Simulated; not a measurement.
Al3AsN2, ordered on the zincblende lattice (P3m1) with 6 atoms a cell: a relaxation of cell and atoms in a PAW code (r2SCAN). The starting cell comes from a relaxation with PBE.

```yaml
crystal:
  lattice:
    - [3.3119556186, 0.0, 0.0]
    - [-1.6559778093, 2.8682377019, 0.0]
    - [0.0, 0.0, 8.7757583217]
  atoms:
    - { symbol: "N", position: [0.0, 0.0, 0.0253330099] }
    - { symbol: "N", position: [0.3333333333, 0.6666666667, 0.3074586684] }
    - { symbol: As, position: [0.6666666667, 0.3333333333, 0.6518608712] }
    - { symbol: Al, position: [0.3333333333, 0.6666666667, 0.0877147751] }
    - { symbol: Al, position: [0.6666666667, 0.3333333333, 0.3680798656] }
    - { symbol: Al, position: [0.0, 0.0, 0.8095528097] }
kpoints:
  mp_grid: { grid: [12, 12, 4] }
hamiltonian:
  xc: r2scan
scf:
  occupations: { method: fermi_dirac, width: 0.02 }
relax:
  f_tol: 0.005
  cell: {}
```

The trajectory has 11 recorded frames, each with fractional positions and then forces in eV/Å along x, y and z. The last, and any step after a large change of cell, is solved on a basis re-selected at its cell; pressure is positive in compression.

Step 1: energy 0.0 meV/atom from step 1, largest force component 0.321 eV/Å, pressure -3.00 GPa; a = 3.312 Å, b = 3.312 Å, c = 8.776 Å, α = 90.00°, β = 90.00°, γ = 120.00°
```
N  0.0000 0.0000 0.0253     0.000   0.000  -0.092
N  0.3333 0.6667 0.3075     0.000   0.000  -0.146
As 0.6667 0.3333 0.6519     0.000   0.000   0.321
Al 0.3333 0.6667 0.0877     0.000   0.000   0.111
Al 0.6667 0.3333 0.3681     0.000   0.000   0.106
Al 0.0000 0.0000 0.8096     0.000   0.000  -0.301
```

Step 2: energy -3.9 meV/atom from step 1, largest force component 0.198 eV/Å, pressure -0.84 GPa; a = 3.302 Å, b = 3.302 Å, c = 8.700 Å, α = 90.00°, β = 90.00°, γ = 120.00°
```
N  0.0000 0.0000 0.0247     0.000   0.000  -0.077
N  0.3333 0.6667 0.3082     0.000   0.000  -0.137
As 0.6667 0.3333 0.6524     0.000   0.000   0.198
Al 0.3333 0.6667 0.0874     0.000   0.000   0.131
Al 0.6667 0.3333 0.3695     0.000   0.000   0.062
Al 0.0000 0.0000 0.8078     0.000   0.000  -0.176
```

Step 3: energy -5.4 meV/atom from step 1, largest force component 0.112 eV/Å, pressure +0.88 GPa; a = 3.306 Å, b = 3.306 Å, c = 8.614 Å, α = 90.00°, β = 90.00°, γ = 120.00°
```
N  0.0000 0.0000 0.0241     0.000   0.000  -0.051
N  0.3333 0.6667 0.3088     0.000   0.000  -0.109
As 0.6667 0.3333 0.6540     0.000   0.000  -0.005
Al 0.3333 0.6667 0.0870     0.000   0.000   0.112
Al 0.6667 0.3333 0.3704     0.000   0.000   0.073
Al 0.0000 0.0000 0.8057     0.000   0.000  -0.021
```

Task: Estimate where the relaxation ends.

Result:
Step 4 (rejected): energy -5.2 meV/atom from step 1, largest force component 0.282 eV/Å, pressure +0.42 GPa; a = 3.314 Å, b = 3.314 Å, c = 8.613 Å, α = 90.00°, β = 90.00°, γ = 120.00°
```
N  0.0000 0.0000 0.0230     0.000   0.000   0.088
N  0.3333 0.6667 0.3074     0.000   0.000   0.282
As 0.6667 0.3333 0.6538     0.000   0.000   0.097
Al 0.3333 0.6667 0.0884     0.000   0.000  -0.234
Al 0.6667 0.3333 0.3723     0.000   0.000  -0.170
Al 0.0000 0.0000 0.8051     0.000   0.000  -0.063
```

Step 5: energy -5.8 meV/atom from step 1, largest force component 0.027 eV/Å, pressure +0.41 GPa; a = 3.313 Å, b = 3.313 Å, c = 8.613 Å, α = 90.00°, β = 90.00°, γ = 120.00°
```
N  0.0000 0.0000 0.0238     0.000   0.000  -0.010
N  0.3333 0.6667 0.3085     0.000   0.000  -0.017
As 0.6667 0.3333 0.6542     0.000   0.000   0.000
Al 0.3333 0.6667 0.0874     0.000   0.000   0.018
Al 0.6667 0.3333 0.3708     0.000   0.000   0.027
Al 0.0000 0.0000 0.8054     0.000   0.000  -0.018
```

Step 6: energy -5.9 meV/atom from step 1, largest force component 0.035 eV/Å, pressure +0.12 GPa; a = 3.320 Å, b = 3.320 Å, c = 8.600 Å, α = 90.00°, β = 90.00°, γ = 120.00°
```
N  0.0000 0.0000 0.0235     0.000   0.000   0.009
N  0.3333 0.6667 0.3086     0.000   0.000  -0.008
As 0.6667 0.3333 0.6544     0.000   0.000   0.027
Al 0.3333 0.6667 0.0874     0.000   0.000   0.000
Al 0.6667 0.3333 0.3712     0.000   0.000   0.007
Al 0.0000 0.0000 0.8048     0.000   0.000  -0.035
```

Step 7: energy -6.0 meV/atom from step 1, largest force component 0.022 eV/Å, pressure +0.02 GPa; a = 3.326 Å, b = 3.326 Å, c = 8.589 Å, α = 90.00°, β = 90.00°, γ = 120.00°
```
N  0.0000 0.0000 0.0233     0.000   0.000   0.010
N  0.3333 0.6667 0.3087     0.000   0.000  -0.004
As 0.6667 0.3333 0.6550     0.000   0.000   0.001
Al 0.3333 0.6667 0.0872     0.000   0.000   0.002
Al 0.6667 0.3333 0.3715     0.000   0.000   0.013
Al 0.0000 0.0000 0.8042     0.000   0.000  -0.022
```

Step 8 (rejected): energy -5.9 meV/atom from step 1, largest force component 0.045 eV/Å, pressure -0.20 GPa; a = 3.339 Å, b = 3.339 Å, c = 8.550 Å, α = 90.00°, β = 90.00°, γ = 120.00°
```
N  0.0000 0.0000 0.0230     0.000   0.000   0.002
N  0.3333 0.6667 0.3092     0.000   0.000  -0.007
As 0.6667 0.3333 0.6558     0.000   0.000  -0.020
Al 0.3333 0.6667 0.0870     0.000   0.000  -0.006
Al 0.6667 0.3333 0.3726     0.000   0.000  -0.015
Al 0.0000 0.0000 0.8024     0.000   0.000   0.045
```

Step 9: energy -6.0 meV/atom from step 1, largest force component 0.032 eV/Å, pressure +0.20 GPa; a = 3.329 Å, b = 3.329 Å, c = 8.570 Å, α = 90.00°, β = 90.00°, γ = 120.00°
```
N  0.0000 0.0000 0.0233     0.000   0.000  -0.032
N  0.3333 0.6667 0.3089     0.000   0.000   0.006
As 0.6667 0.3333 0.6552     0.000   0.000   0.015
Al 0.3333 0.6667 0.0871     0.000   0.000   0.012
Al 0.6667 0.3333 0.3722     0.000   0.000  -0.032
Al 0.0000 0.0000 0.8032     0.000   0.000   0.030
```

Step 10: energy -6.0 meV/atom from step 1, largest force component 0.004 eV/Å, pressure -0.02 GPa; a = 3.332 Å, b = 3.332 Å, c = 8.572 Å, α = 90.00°, β = 90.00°, γ = 120.00°
```
N  0.0000 0.0000 0.0232     0.000   0.000   0.004
N  0.3333 0.6667 0.3089     0.000   0.000  -0.001
As 0.6667 0.3333 0.6554     0.000   0.000   0.002
Al 0.3333 0.6667 0.0872     0.000   0.000  -0.004
Al 0.6667 0.3333 0.3720     0.000   0.000   0.001
Al 0.0000 0.0000 0.8033     0.000   0.000  -0.001
```

Step 11: energy -6.0 meV/atom from step 1, largest force component 0.005 eV/Å, pressure -0.02 GPa; a = 3.332 Å, b = 3.332 Å, c = 8.572 Å, α = 90.00°, β = 90.00°, γ = 120.00°
```
N  0.0000 0.0000 0.0232     0.000   0.000   0.004
N  0.3333 0.6667 0.3089     0.000   0.000  -0.001
As 0.6667 0.3333 0.6554     0.000   0.000   0.002
Al 0.3333 0.6667 0.0872     0.000   0.000  -0.005
Al 0.6667 0.3333 0.3720     0.000   0.000   0.001
Al 0.0000 0.0000 0.8033     0.000   0.000  -0.002
```

The walk took 10 steps, besides SCFs solved again on a fresh basis, and changed the volume by -1.2 %. The last SCF, on a fresh basis, lies 6.0 meV an atom below the first. At the end: it is trigonal, P3m1 (No. 156); conventional cell a = 3.332 Å, c = 8.572 Å, 13.73 Å³ an atom. N has 4 Al at 1.88–2.00 Å; N has 4 Al at 1.90–2.00 Å; As has 4 Al at 2.30–2.43 Å; Al has 4 N at 1.90–2.00 Å; Al has 3 N at 2.00 Å and 1 As at 2.43 Å; Al has 1 N at 1.88 Å and 3 As at 2.30 Å.

Command: `dft run input.yaml --threads 4 --pin off --max-ram 6451MiB --backend cpu --events-out ev --progress --plain --runs-dir out`.

Task: What wall time did it need on 4 threads of Arm Neoverse V2, on a shared host, load about 0.3 per core, and how much host memory at the peak?

Result: About 67 s, with a peak of 0.59 GiB.

No spin polarisation. The prototype was imposed, so other structures may be more stable.
